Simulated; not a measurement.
A trial structure of GeAs₄ was built thus: species swapped into a database cell of LaZn4 (Cmcm, No. 63), with Ge on the La sites and As on the Zn sites. Lengths were set from tabulated atomic sizes, so they are only a guess.

```
Ge As
1.0
     3.44244   -5.59912    0.00000
     3.44244    5.59912    0.00000
     0.00000    0.00000    6.64815
Ge As
2 8
Direct
  0.76533 0.23467 0.25000
  0.23467 0.76533 0.75000
  0.35121 0.64879 0.25000
  0.64879 0.35121 0.75000
  0.10907 0.89093 0.25000
  0.89093 0.10907 0.75000
  0.71860 0.71860 0.00000
  0.28140 0.28140 0.50000
  0.28140 0.28140 0.00000
  0.71860 0.71860 0.50000
```

Theory: DFT PBE, scalar-relativistic, plane waves, PAW. Cutoff 420 eV, Gaussian smearing, Γ-centred meshes. Cell and atoms relax first on a coarse mesh, the cell is then made exact in the group found at 0.06 to 0.08 Å, and last on a converged mesh; the steps can't lower the symmetry of their start. No spin polarisation.

A guess keeps its type if space group and coordination stay and the shape of the cell changes little (axis ratios within about 15 %, angles within 6°); the volume may change.

Question: Does this structure survive the relaxation?

Answer: It doesn't keep its type. The symmetry stays Cmcm (No. 63). The volume per atom shrinks by 14.0 %, from 25.6 to 22.0 Å³. The shortest distance goes from 2.71 Å (As–As) to 2.74 Å (As–As). Counting neighbours within 15 % of an atom's shortest distance, the start has As 5, Ge 17 and the end As 6, Ge 6. In detail, at the end around Ge lie 6 As at 2.76–2.83 Å; As on a site of symmetry m2m is surrounded by 5 As at 2.74 Å and 1 Ge at 2.76 Å; As on a second site of symmetry m2m has 5 As at 2.74–2.77 Å and 1 Ge at 2.78 Å; 1 more site not described.

```
Ge As
1.0
     3.68563   -4.14218    0.00000
     3.68563    4.14218    0.00000
     0.00000    0.00000    7.21480
Ge As
2 8
Direct
  0.82454 0.17546 0.25000
  0.17546 0.82454 0.75000
  0.49179 0.50821 0.25000
  0.50821 0.49179 0.75000
  0.16045 0.83955 0.25000
  0.83955 0.16045 0.75000
  0.77966 0.77966 0.00000
  0.22034 0.22034 0.50000
  0.22034 0.22034 0.00000
  0.77966 0.77966 0.50000
```

The last run used a 6×6×4 mesh (in the run's order of axes) for its 10-atom cell and Gaussian smearing of 0.10 eV. Symmetry constrained the relaxation, so the result can be a saddle point. Another cell of the same search, in C2, lies 143 meV/atom lower, so this cell isn't the stable form at this level.

Timing: 3 of the runs behind this (PBE cell relaxation; inputs of 5 to 10 atoms) took 1.9 to 6.4 min of wall time each, on 1 to 4 threads of AMD EPYC 7R43 (Zen 3). Launch command of the longest: `dft run input.yaml --threads 1 --pin off --max-ram 2560MiB --backend cpu --events-out ev --progress --plain --runs-dir out`. The hosts were shared, so the times are rough. The program was a development build.
